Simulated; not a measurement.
**Quadrupolar parameters in Mo₂C at a changed volume**

The cell is a COD entry, relaxed with PBE at fixed cell and then changed (volume scaled by 1.04, ions relaxed).

Space group Pbcn (No. 60); a = 4.7973, b = 6.1043, c = 5.2786 Å.

| site | Wyckoff | site symmetry | x | y | z |
| --- | --- | --- | --- | --- | --- |
| Mo | 8d | 1 | 0.2480 | 0.1227 | 0.0800 |
| C | 4c | .2. | 0.0000 | 0.3763 | 0.2500 |

One atom of each set is listed.

Computed with an electronic-structure code: DFT, PBE, plane waves and PAW, scalar-relativistic, 420 eV cutoff, Γ-centred 9×7×9 k-points, Fermi–Dirac smearing 0.05 eV.

V_zz is the principal component of the electric field gradient with the largest magnitude, η = (V_xx − V_yy)/V_zz and C_Q = eQV_zz/h.

⁹⁵Mo: I = 5/2, Q = -22.00 mb. Nuclear quadrupole moments: year-2017 set (Pyykkö).

(1) Give the quadrupolar parameters of the distinct sites.

Answers

(1) 

```json
{"site": "Mo", "atoms": "8", "first shell": "3 C at 2.12–2.15 Å", "V_xx, V_yy, V_zz (10²¹ V/m²)": "1.34, 4.12, -5.46", "η": "0.51", "C_Q (MHz)": "2.90"}
{"site": "C", "atoms": "4", "first shell": "6 Mo at 2.12–2.15 Å", "V_xx, V_yy, V_zz (10²¹ V/m²)": "0.032, 0.19, -0.22", "η": "0.72", "C_Q (MHz)": "–"}
```

C has no stable isotope with a ground-state quadrupole moment in the table, so no C_Q is given.

The run finds no gap above 0.1 eV (a metal, or nearly one), so the gradients can move by 10 % or more with the k-mesh. Without spin–orbit coupling (the program notes it for Mo) the gradients can shift by some per cent, and by up to a factor of two, as the program warns. At this changed cell the PBE pressure is -8 GPa.

The run behind this (12 atoms in its input) took 24 s of wall time on 4 threads of Intel Xeon 6975P-C (Granite Rapids), with a peak memory of 1.3 GiB. The command was `dft run input.yaml --threads 4 --pin off --max-ram 8192MiB --backend cpu --events-out ev --progress --plain --runs-dir out`. The host was shared, and the program was a development build.
